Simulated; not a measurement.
## Al2CdS4 single point

Input file of the program:

```yaml
crystal:
  lattice:
    - [0.0, 5.51093, 0.0]
    - [5.51093, 0.0, 0.0]
    - [2.755465, 2.755465, -5.120648]
  atoms:
    - { symbol: S, position: [0.405, 0.405, 0.73] }
    - { symbol: S, position: [0.595, 0.135, 0.27] }
    - { symbol: S, position: [0.865, 0.865, 0.73] }
    - { symbol: S, position: [0.135, 0.595, 0.27] }
    - { symbol: Al, position: [0.75, 0.25, 0.5] }
    - { symbol: Al, position: [0.5, 0.5, 0.0] }
    - { symbol: Cd, position: [0.0, 0.0, 0.0] }
  symmetry: { tolerance: 0.0003 }
kpoints:
  mp_grid: { grid: [5, 5, 5], shift: [0, 0, 0] }
  band_path:
    path:
      - [0.0, 0.0, 0.0]
      - [0.5, -0.5, 0.0]
      - [0.5, -0.5, 0.25]
      - [0.0, -0.5, 0.0]
      - [0.0, 0.0, 0.0]
      - [0.0, 0.0, 0.5]
      - [0.0, -0.35521954, 0.32239023]
      - [0.0, -0.64478046, -0.32239023]
      - [0.0, 0.0, 0.0]
      - [0.5, -0.5, 0.0]
      - [0.35521954, -0.64478046, -0.14478046]
    npoints: 6
magnetization:
  spin_polarized: false
scf:
  occupations: { method: fermi_dirac }
  lower_state_search: "off"
  max_iter: 200
hamiltonian:
  pseudopotentials: { kind: paw }
  xc: pbesol
basis:
  ecutwfc: 420
  fft_grid_basis: typed
output:
  forces: true
  stress: true
  eigenvalues: true
  bader: true
  populations: true
  elf: true
  write_potential: true
  volumetric_format: npy
  dos:
    e_range: [-12, 8]
    de: 0.05
    projected: { site_lists: { Al: [Al], Cd: [Cd], S: [S] } }
checkpoint:
  read: saved_state
```

The run starts from an earlier solution of this cell. 

Parts of the output:

```
Free energy (F): -12779.4902 eV
Harris-Foulkes:  -12779.4902 eV  (|F-HF|=2.26e-8)
Internal energy: -12779.4902 eV  (E = F + TS)
E sigma→0 (E₀):  -12779.4902 eV
Entropy (-TS):    0.0000 eV (-0.000 meV/atom)
Fermi energy:    6.1012 eV
--- Per-component energies (eV) ---
  E_band       = -561.3227
  E_kinetic    = 979.2719
  E_local      = -5237.3436  (includes V_loc(G=0)·N_el)
  E_nonlocal   = 171.3697
  E_hartree    = 2360.6311
  E_xc         = -638.8118
  E_vxc        = -628.9276  (∫ρ·V_xc dr)
  E_paw        = -7260.2842  (= ΣΔE_a)
  E_vpaw       = -566.9607  (= ΣTr[D̂ρ^β])
  E_aug_tail   = 0.0000  (compensation charges beyond the density's cutoff)
  E_ewald      = -3154.9512
  E_core_change = 0.6280  (= ΣΔE_core)
  E_smearing   =  0.0000  (= −TS)
--- Forces (eV/Å), atoms counted from 1 ---
  atom   1  S     -0.1277     0.1152     0.1352
  atom   2  S      0.1152     0.1277    -0.1352
  atom   3  S      0.1277    -0.1152     0.1352
  atom   4  S     -0.1152    -0.1277    -0.1352
  atom   5  Al     0.0000     0.0000     0.0000
  atom   6  Al     0.0000     0.0000     0.0000
  atom   7  Cd     0.0000     0.0000     0.0000
--- Stress (GPa, compression-positive) ---
       -0.5985       0.0000       0.0000
        0.0000      -0.5985       0.0000
        0.0000       0.0000      -0.4896
  P = ⅓ Tr σ = -0.5622 GPa (-5.622 kbar)
```

Origin: a known structure type with other elements, at an estimated volume, so it need not be a known compound.

Timing: the run behind this (7 atoms in its input) took 92 s of wall time on one thread (processor not recorded). The program was a development build.
